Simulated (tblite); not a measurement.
# How the settings of tblite move a run on RbH

Simulated with tblite 0.8.0. This is a test of settings. The cell was built from a prototype and was relaxed with r2SCAN in plane waves (unnamed code). Not every such cell is a known phase. All runs are without spin polarisation.

The symmetry is Pm-3m (No. 221, cubic); conventional cell a = 3.568 Å, 22.72 Å³ an atom. Rb has 8 H at 3.09 Å; H has 8 Rb at 3.09 Å.

The base run uses GFN2-xTB on a cluster of 54 atoms.

```python
import json
from ase import Atoms
from ase.build import make_supercell
from ase.units import Bohr, GPa, Hartree
from tblite.interface import Calculator

atoms = Atoms(['Rb', 'H'],
              cell=[[3.568416, -0.0, 0.0], [-0.0, 3.568416, 0.0], [0.0, 0.0, 3.568416]],
              scaled_positions=[[-0.0, -0.0, -0.0], [0.5, 0.5, 0.5]],
              pbc=True)
cluster = make_supercell(atoms, [[3, 0, 0], [0, 3, 0], [0, 0, 3]])
calc = Calculator('GFN2-xTB', cluster.numbers, cluster.positions / Bohr, lattice=cluster.cell[:] / Bohr, periodic=cluster.pbc)
calc.set('temperature', 0.02 / Hartree)
calc.set('max-iter', 150)
res = calc.singlepoint()
levels = res.get('orbital-energies') * Hartree
nv = round(res.get('orbital-occupations').sum() / 2)
cells = len(cluster) // len(atoms)
out = {'energy_per_cell': res.get('energy') * Hartree / cells, 'homo': levels[nv - 1], 'lumo': levels[nv],
       'stress': (-res.get('virial') * Hartree / cluster.get_volume() / GPa).tolist(), 'charges': res.get('charges')[:len(atoms)].tolist(), 'electrons': 2 * nv / cells}
json.dump(out, open('results.json', 'w'))
for key, value in out.items():
    print(key, value)
```

Command: `python run.py`. It took 2.8 s on 1 thread of Arm Neoverse V1, with other jobs on the host, peak memory 0.093 GiB.

It converged with a gap of 4.72 eV and a pressure of 29.28 GPa (positive in compression). xTB was fitted to molecules, so gaps, charges and pressures of solids can be far off.

Each further run moved one setting: accuracy (scale of the thresholds); temperature (electronic temperature in eV); mixer-damping (damping of the charge mixer); charge (charge of the whole cluster); cluster (size of the cluster in conventional cells). Changes are from the base run, which isn't itself converged in every setting; energies of another Hamiltonian, functional, basis or charge aren't compared, and those at a high electronic temperature are mostly its entropy term.

| setting | how it ended | gap change (eV) | energy change (meV/atom) | pressure change (GPa) | time (s) |
| --- | --- | --- | --- | --- | --- |
| accuracy = 0.01 | converged | 0.00 | 0.0 | 0.00 | 2.9 |
| temperature = 0.3 | converged | 0.00 | -0.1 | 0.00 | 2.8 |
| mixer-damping = 0.7 | converged | 0.00 | 0.0 | 0.00 | 2.8 |
| charge = -2.0 (poor on purpose) | converged | – | – | – | 3.5 |
| cluster = 1x1x1 (poor on purpose) | converged | 5.34 | -802.5 | 0.34 | 0.79 |
| cluster = 4x4x4 | not converged | – | – | – | 12 |

accuracy = 0.01 changes nothing that matters here. temperature = 0.3 changes nothing that matters here. mixer-damping = 0.7 changes nothing that matters here. With cluster = 4x4x4 the cycle ended unconverged.

The end of the log, shortened, for cluster = 4x4x4:

```
    142      546.7453921268   2.9198616E-01   7.5867238E+01
    143      547.2176861359   4.7229401E-01   6.6798606E+01
    144      546.1951788108  -1.0225073E+00   6.5901823E+01
    145      545.9257844037  -2.6939441E-01   6.6780192E+01
    146      545.8562865760  -6.9497828E-02   6.7387340E+01
    147      545.8229782834  -3.3308293E-02   6.6295057E+01
    148      545.8235200794   5.4179607E-04   6.6340504E+01
    149      545.8748130323   5.1292953E-02   6.7849966E+01
    150      545.8945569313   1.9743899E-02   6.7526412E+01
------------------------------------------------------------
 total:                                  10.966 sec
tblite.exceptions.TBLiteRuntimeError: SCF not converged in 150 cycles
```
